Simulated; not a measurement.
# PdSb (rocksalt): a single-point run

Wanted: a converged single-point run for PdSb (rocksalt), and a check of what comes out. The structure is shown as the input types it.

Program: an electronic-structure code. Level of theory: DFT PBE, scalar-relativistic, plane waves, PAW. These are calculated values, not measurements.

1 further run of the same task is left out (it didn't finish). Runs told in other sessions of the task aren't counted.

**1. The system as given**

The structure is cubic, space group Fm-3m (No. 225). The conventional cell has a = 5.553 Å, b = 5.553 Å, c = 5.553 Å, α = 90.00°, β = 90.00°, γ = 90.00°. Pd (site symmetry m-3m) has 6 Sb at 2.78 Å in its first shell of neighbours. Sb (site symmetry m-3m) is surrounded by 6 Pd at 2.78 Å.

As a file:

```xyz
2
Lattice="0.0000 2.7767 2.7767 2.7767 0.0000 2.7767 2.7767 2.7767 0.0000" Properties=species:S:1:pos:R:3 pbc="T T T"
Pd    2.7767    2.7767    2.7767
Sb    0.0000    0.0000    0.0000
```

**2. Running it**

input.yaml reads:

```yaml
crystal:
  lattice:
    - [0.0, 2.7767012551, 2.7767012551]
    - [2.7767012551, 0.0, 2.7767012551]
    - [2.7767012551, 2.7767012551, 0.0]
  atoms:
    - { symbol: Pd, position: [0.5, 0.5, 0.5] }
    - { symbol: Sb, position: [0.0, 0.0, 0.0] }
basis:
  ecutwfc: 420
  ecutrho_ratio: 4
kpoints:
  mp_grid: { grid: [12, 12, 12] }
hamiltonian:
  xc: pbe
scf:
  occupations: { method: gaussian, width: 0.05 }
  max_iter: 60
output:
  forces: true
  stress: true
total_charge: 4
```

Run with:

```console
> dft run input.yaml --threads 2 --pin off --max-ram 2662MiB --backend cpu --events-out ev --progress --plain --runs-dir out
```

What happens when this is run?

The program finished normally. That alone doesn't make the input a sound one.

Look at the input: total_charge is 4. With this charge the calculation describes a differently charged system.

Run again and compare: delete total_charge (the default then holds).

Cost: of two timed runs behind this (inputs of 2 atoms), the shorter took 1.5 s of wall time and the longer 2.1 s, on 2 threads of Arm Neoverse V2. Of these: PBE single point, 1.5 s. The hosts were shared, and the program was a development build.
